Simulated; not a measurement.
LuP built on the zincblende prototype, relaxed with r2SCAN in a PAW code: space group F-43m (No. 216), cubic; a = 6.137 Å in the conventional setting, 28.90 Å³ an atom. Around Lu lie 4 P at 2.66 Å; around P lie 4 Lu at 2.66 Å. The cell was then strained (x, y and z are the cube axes), with the atoms relaxed again; stress is positive in compression. (Calculated; spin-unpolarised; the phase may be known or hypothetical.)

- Uniaxial +1.0 % along z, other directions held: r2SCAN's stress changes by -0.72 GPa along the strain and -0.58 GPa across it.
- Isotropic +1.5 % on every length: the pressure changes by -2.61 GPa, and the HSE06 gap (X) goes from 2.436 to 2.496 eV.
- Epitaxial strain of +0.45 % in the (001) plane: the free normal strain is -0.77 % and the in-plane stress changes by -0.13 GPa.
- Uniaxial strain of +2.02 % along [111], atoms relaxed: the xy stress changes by -0.270 GPa.

**Estimate C₁₁, C₁₂ and the bulk modulus from the uniaxial step.** With compression positive, C₁₁ ≈ −Δσ∥/ε = (+0.72)/(+0.0100) = 72 GPa and C₁₂ ≈ (+0.58)/(+0.0100) = 58 GPa; B = (C₁₁ + 2C₁₂)/3 = 63 GPa. A one-sided step carries third-order terms: it reads low by some per cent.

**What bulk modulus does the isotropic step give?** Δ ln V = 3 ln(1.0150) = +0.0447, so B ≈ −ΔP/Δ ln V = 58 GPa, against 63 GPa from C₁₁ and C₁₂; one-sided steps of finite size carry third-order terms.

**Give the volume deformation potential of that gap and its pressure coefficient.** a_V = ΔE_g/Δ ln V = (+0.060)/(+0.0447) = +1.34 eV; dE_g/dP = −a_V/B = -23 meV/GPa, with HSE06's gap and r2SCAN's modulus.

**What do the film's normal strain and stress say about the elastic constants?** ε⊥/ε∥ = (-0.0077)/(+0.0045) = -1.71, which linear elasticity sets to −2C₁₂/C₁₁ = -1.61 from the uniaxial step. The biaxial modulus is M = −Δσ/ε∥ = 29 GPa (C₁₁ + C₁₂ − 2C₁₂²/C₁₁ = 37 GPa).

**How much elastic energy does the film store, with 28.90 Å³ an atom?** u = M ε∥² = −Δσ ε∥ = +0.13 × (+0.0045) = 0.0006 GPa, and 1 GPa Å³ is 6.2415 meV: 0.11 meV an atom. The total energies of the two runs differ by 0.12 meV an atom.

**Estimate C₄₄.** A strain ε along [111] has ε_xy = ε/3 = +0.00673, an engineering shear of 2ε/3, so C₄₄ ≈ −Δσ_xy/(2ε/3) = 20 GPa, atoms relaxed.

Spin-orbit coupling is left out.

Where an edge lies off the special points, it is a point of the mesh or the k point where a search put PBE's edge or least direct gap, reused for the other functionals, whose own edges may lie a little apart.

The meshes of the hybrids are coarse, so their gaps aren't converged to the digits shown.

Wall times with 2 atoms in the input: r2SCAN single point (5 runs), 6.5 to 12 s each on 2 to 4 threads; HSE06 single point (2 runs), 88 to 92 s each on 2 threads. They ran on Arm Neoverse N1 (where recorded). The times give a sense of scale, and aren't a controlled comparison. Some hosts were shared with other jobs. The program was a development build.
